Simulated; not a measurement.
# All-electron card of CaF$_{2}$

```
Ca F
1.0
     3.60884    0.00000    0.00000
    -1.80442    3.12534    0.00000
     0.00000    0.00000    5.09027
Ca F
1 2
Direct
  0.00000 0.00000 0.00000
  0.33333 0.66667 0.18816
  0.66667 0.33333 0.81184
```

Atom numbers follow the list: Ca1, F2, F3.

The structure comes from a relaxation in the same program, started in the CdI2 type, and has space group P-3m1. Whether it is a known phase or the ground state wasn't checked.

Methods: DFT, PBE, all-electron LAPW, scalar-relativistic; DFT, PBE, PAW with the program's default frozen-core files, scalar-relativistic; DFT, PBE, all-electron PAW with datasets made for the crystal, scalar-relativistic.

For LAPW: a Γ-centred 13×13×7 k mesh, Fermi–Dirac smearing of 0.05 eV, basis error target 1 meV/atom, no spin polarisation. PAW takes a cutoff of 420 eV at this cell. The crystal-made all-electron datasets (AE datasets) take a cutoff of 300 eV at this cell. The runs share mesh, smearing and spin set-up. Values come from LAPW unless marked.

| Quantity | Value |
| --- | --- |
| Volume per atom | 19.14 Å³ |
| Pressure at this cell | 0.0 kbar |

Problem. Predict this quantity. Field gradients Vzz (crystal-made datasets).

Solution. Ca1 4.58 (η = 0.00), F2 -1.51 (η = 0.00) in 10²¹ V/m².

Problem. Give the computed value. Smallest direct gap on the path.

Solution. 6.61 eV.

Problem. Predict this quantity. Bader charges (from the PAW run).

Solution. Ca1 +1.65, F2 -0.83 e.

Problem. Predict this quantity. Löwdin charges (with 0.22 e of the cell spilling out of the atomic basis, so their sizes and signs hang on that basis).

Solution. Ca1 1.77, F2 -0.78 e.

Problem. Band gap: what does the calculation give?

Solution. 6.57 eV, indirect from the line K (0.333, 0.333, 0)–Γ to Γ (the direct gap is only 0.04 eV larger).

Timing: 3 timed runs behind this (inputs of 3 atoms) took 20 to 34 s of wall time each, on one thread (processor not recorded). The program was a development build.
